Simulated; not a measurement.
Level of theory: DFT PBE, scalar-relativistic, plane waves, PAW. All cells share a 420 eV cutoff and Γ-centred k meshes spaced at most about 0.3 Å⁻¹ (about 0.25 or finer for metals, 2π included). No spin polarisation.

These are static total energies at zero pressure.

Two forms of MgCd2Te3 were relaxed alike.

A. Space group R-3c (No. 167), trigonal, a = 7.489 Å, c = 21.025 Å. Around Mg lie 6 Te at 3.02 Å and 2 Cd at 3.56 Å; Cd has 6 Te at 3.06–3.07 Å, 1 Cd at 3.38 Å and 1 Mg at 3.56 Å; around Te lie 2 Mg at 3.02 Å and 4 Cd at 3.06–3.07 Å.

B. Space group P6_3/mmc (No. 194), hexagonal, a = 4.316 Å, c = 21.072 Å. Around Mg lie 6 Te at 3.01 Å and 2 Cd at 3.48 Å; Cd is surrounded by 6 Te at 3.07 Å, 1 Mg at 3.48 Å and 1 Cd at 3.57 Å; Te on a site of symmetry -6m2 is surrounded by 6 Cd at 3.07 Å; Te on a site of symmetry 3m has 3 Mg at 3.01 Å and 3 Cd at 3.07 Å.

Question: Which arrangement of the elements on these sites is preferred, and by what margin?

Answer: They are level within the accuracy (2 meV/atom apart, with B the lower in these runs). The two share one framework of sites and differ in which element sits where. A has Mg and Cd ordered on nickel arsenide sites, space group R-3c (No. 167), 28.4 Å³/atom and no gap on its mesh; B has Mg and Cd ordered on nickel arsenide sites, space group P6_3/mmc (No. 194), 28.3 Å³/atom and no gap. Counting Te atoms around Cd and Mg (those within 1.25 times the shortest such distance or 1.15 times the sum of covalent radii, 1.27 where that leaves under three), A and B both have Mg 6, Cd 6. Both come from invented guesses. The lowest form computed isn't among them: it has Mg and Cd ordered on zinc blende sites, space group I-4m2 (No. 119), 35.6 Å³/atom and lies 159 meV/atom below the best shown.

For metals, differences of a few meV/atom aren't resolved. These runs have no spin–orbit coupling, which can matter for Te. Cells relaxed within their symmetry can be saddle points.
